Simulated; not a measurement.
Computed with DFT PBE, scalar-relativistic, plane waves, PAW. All cells share a 420 eV cutoff and Γ-centred k meshes spaced about 0.3 Å⁻¹ or finer (0.25 for metals, 2π included). No spin polarisation in the final relaxations.

These are static total energies at zero pressure. All come from trial cells, and lower structures may exist.

**Question.** Order these relaxed structures of Hf7Cl by energy, lowest first, with the energy over the lowest of them.
A.

```xyz
8
Lattice="6.4808 0.0000 0.0000 0.0000 6.4808 0.0000 0.0000 0.0000 4.2348" Properties=species:S:1:pos:R:3 pbc="T T T"
Hf    0.0000    3.2404    2.1174
Hf    3.2404    0.0000    2.1174
Hf    4.8154    4.8154    0.0000
Hf    1.6655    1.6655    0.0000
Hf    1.6655    4.8154    0.0000
Hf    4.8154    1.6655    0.0000
Hf    3.2404    3.2404    2.1174
Cl    0.0000    0.0000    2.1174
```

B.

```xyz
8
Lattice="3.2144 0.0000 0.0000 -1.6072 2.7838 0.0000 0.0000 0.0000 19.5426" Properties=species:S:1:pos:R:3 pbc="T T T"
Hf    0.0000    1.8559    2.2177
Hf    1.6072    0.9279   17.3249
Hf    0.0000    0.0000    4.6469
Hf    0.0000    1.8559    7.2473
Hf    0.0000    0.0000   14.8957
Hf    1.6072    0.9279   12.2953
Hf    0.0000    0.0000    9.7713
Cl    0.0000    0.0000    0.0000
```

C.

```xyz
8
Lattice="3.2161 0.0000 0.0000 -1.6080 2.7852 0.0000 0.0000 0.0000 19.3039" Properties=species:S:1:pos:R:3 pbc="T T T"
Hf    0.0000    1.8568   17.2070
Hf    0.0000    1.8568    2.0969
Hf    0.0000    1.8568   12.1715
Hf    0.0000    0.0000    9.6520
Hf    0.0000    0.0000    4.5660
Hf    0.0000    1.8568    7.1324
Hf    0.0000    0.0000   14.7379
Cl    0.0000    0.0000    0.0000
```

**Answer.** C (0 meV/atom), B (30 meV/atom), A (273 meV/atom). Forms: C P-6m2; B P-3m1; A P4/mmm. Counting Hf atoms around Cl (those within 1.25 times the shortest such distance or 1.15 times the sum of covalent radii, 1.27 where that leaves under three): C has Cl 6; B has Cl 6; A has Cl 12.

Spin–orbit coupling, which can matter for Hf, is left out. A magnetic state wasn't ruled out in cells without spin, among them P-6m2, P-3m1, P4/mmm. With atoms moved at random, P-3m1 went lower on a coarse mesh, which no converged run confirmed; P-6m2 came back. Without a clear test, and held by symmetry: P4/mmm. Some structure types and database cells were kept out of the candidates from the start, so a known form may be missing.

Run times: 6 of the runs behind this (PBE cell relaxation; inputs of 8 atoms) needed 16 s to 2.1 min of wall time each (median 56 s), on one thread of AMD EPYC 9R45 (Zen 5). Launch command: `dft run input.yaml --threads 1 --pin off --max-ram 2560MiB --backend cpu --events-out ev --progress --plain --runs-dir out`. The hosts were shared, and the program was a development build.
